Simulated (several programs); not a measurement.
What each method gives for Na3P (BiF3 type)

Na3P built on the BiF3 prototype, relaxed with r2SCAN in the unnamed code, was computed with several methods. It is cubic, Fm-3m (No. 225); conventional cell a = 6.916 Å, 20.68 Å³ an atom. Na has 4 Na at 2.99 Å and 4 P at 2.99 Å; Na has 8 Na at 2.99 Å and 6 P at 3.46 Å; P has 14 Na at 2.99–3.46 Å. The calculation is spin-unpolarised, and the structure need not be a phase that has been made.

```
Na P
1.0
     0.00000    3.45812    3.45812
     3.45812    0.00000    3.45812
     3.45812    3.45812    0.00000
Na P
3 1
Direct
  0.25000 0.25000 0.25000
  0.75000 0.75000 0.75000
  0.50000 0.50000 0.50000
  0.00000 0.00000 0.00000
```

Gaps and times are for a single point on this cell; volume and bulk modulus come from each method's own relaxation or energy curve at fixed shape. Times are rough, from shared hosts (Arm Neoverse N1; Arm Neoverse V2). A dagger marks a closed or tiny gap in a crystal that DFT finds insulating: a failure of the method or a wrong SCF state. PM6 (MOPAC), PM7 (MOPAC), GFN1-xTB (tblite), GFN2-xTB (tblite) treat a cluster of cells at its zone centre, which samples few k points: where these miss a band edge, the gap comes out too large for that reason alone. Gaps from k meshes are read at a limited set of points (mesh, symmetry points, PBE's band edges), so each method's own least gap may be somewhat smaller. xTB and the PM methods were fitted mostly to molecules, and can miss a solid's gap by electronvolts. Minimal bases can be far off for gaps. Times of the plane-wave ladder aren't listed, since it ran on unlike processors and cards. GLLB-SC's gap includes the derivative discontinuity. G0W0 is at finite bands, cutoff and mesh. d marks a direct gap, i an indirect one (no mark: not told apart), a dash a value that wasn't computed or didn't pass its checks.

| method | kind | gap (eV) | own volume (Å³/atom) | bulk modulus (GPa) | atoms computed | processor time |
| --- | --- | --- | --- | --- | --- | --- |
| PBEsol | semilocal | – | 20.74 | – | 4 | – |
| light PBE (260 eV and a coarse mesh) | light plane-wave | 0.53 d | – | – | 4 | 0.56 s |
| PBE | semilocal | 0.69 d | 21.36 | 27 | 4 | – |
| LDA | semilocal | 0.52 d | 19.61 | – | 4 | – |
| r2SCAN | semilocal | 1.31 d | 20.68 | 30 | 4 | – |
| GFN1-xTB (tblite) | tight binding | 0.00† | – | – | cluster | – |
| PM7 (MOPAC) | semi-empirical | 10.35 | – | – | cluster | – |
| GFN2-xTB (tblite) | tight binding | 1.31 | – | – | cluster | – |
| PM6 (MOPAC) | semi-empirical | 5.73 | – | – | cluster | – |
| GLLB-SC (GPAW) | model potential | 2.65 | – | – | 4 | – |
| PBE/SZV (CP2K) | small basis | overlap 0.24† | – | – | 4 | – |
| PBE/DZVP (CP2K) | small basis | 0.69 d | – | – | 4 | – |
| PBE/single zeta (GPAW) | small basis | 0.86 d | – | – | 4 | – |
| PBE0 | hybrid | 2.00 d | – | – | 4 | – |
| HSE06 | hybrid | 1.37 d | 20.73 | – | 4 | – |
| Hartree-Fock | exact exchange | 6.83 d | – | – | 4 | – |
| r2SCANh | hybrid | 1.72 d | – | – | 4 | – |
| G0W0@r2SCAN (140 eV screening cutoff) | many-body | 1.75 | – | – | 4 | – |
| G0W0@LDA (140 eV screening cutoff) | many-body | 1.20 | – | – | 4 | – |
| DDH-PBE0 | hybrid | 1.30 d | – | – | 4 | – |
| G0W0@HSE06 (140 eV screening cutoff) | many-body | 1.81 | – | – | 4 | – |
| G0W0@PBE (220 eV screening cutoff) | many-body | 1.31 | – | – | 4 | – |

Against HSE06 (1.37 eV) and with closed or daggered gaps left aside, the nearest gap at the points sampled is that of G0W0@PBE (220 eV screening cutoff) (-0.06 eV) and the farthest that of PM7 (MOPAC) (+8.98 eV). HSE06 is only a yardstick of convenience, and nearness to it can be luck.

Volumes against r2SCAN's: PBEsol +0.3 %, PBE +3.3 %, LDA -5.2 %, HSE06 +0.3 %.
